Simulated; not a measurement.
# AcTe (CsCl-type structure)

Computed with an electronic-structure code (plane waves, PAW, 600 eV cutoff): PBE, scalar-relativistic, no spin polarisation, Γ-centred 10×10×10 mesh, 0.05 eV Gaussian smearing; PAW files: the program's generated set soft_2.

```
Ac Te
1.0
     4.06768    0.00000    0.00000
     0.00000    4.06768    0.00000
     0.00000    0.00000    4.06768
Ac Te
1 1
Direct
  0.00000 0.00000 0.00000
  0.50000 0.50000 0.50000
```

The structure was built from a prototype; whether the compound forms in it isn't claimed.

The geometry was relaxed with PBE and stays fixed; the gap of the first row includes a band path, the others are on their meshes. A negative pressure means that the level wants a smaller cell.

```
level    k-mesh  gap (eV)  P (GPa)  f electrons (Löwdin)  rough cost (core-min)
  PBE  10×10×10     metal      0.0                  0.45                      –
```

(1) And under PBEsol (10×10×10): gap, pressure?

(2) What do the gap and the pressure become under r²SCAN (10×10×10)?

(3) Give the gap and the pressure for PBE with spin–orbit coupling (10×10×10).

(4) What do the gap and the pressure become under LDA (10×10×10)?

Answers:

(1) Gap zero (metallic), pressure -2.7 GPa; cost of the order of 27 core-seconds.

(2) Gap zero (metallic), pressure 0.3 GPa; cost roughly 50 core-seconds.

(3) Gap zero (metallic), pressure 0.0 GPa; cost about 2.3 core-minutes.

(4) Gap zero (metallic), pressure -3.9 GPa; cost about 30 core-seconds.

**Reading the ladder.**

To first order a pressure P at this geometry moves the equilibrium volume by ΔV/V ≈ P/B0, with B0 = 52 GPa from PBE's equation of state: r²SCAN 0.30/51.9 = +0.6 %, about 33.8 Å³/atom; PBEsol −2.65/51.9 = −5.1 %, about 31.9 Å³/atom; LDA −3.86/51.9 = −7.4 %, about 31.1 Å³/atom (from 33.65). These are estimates, not relaxations, and those over 6 % overshoot where the cell shrinks, since it stiffens.

The pressures rise from LDA over PBEsol to PBE. The gradient terms favour an uneven density and so weaken the binding; PBEsol's are smaller than PBE's, and LDA has none.

The cell is a metal with an odd number of electrons, and spin polarisation wasn't tried.

Pressures are a third of the stress tensor's trace; costs are rough, on shared cores.
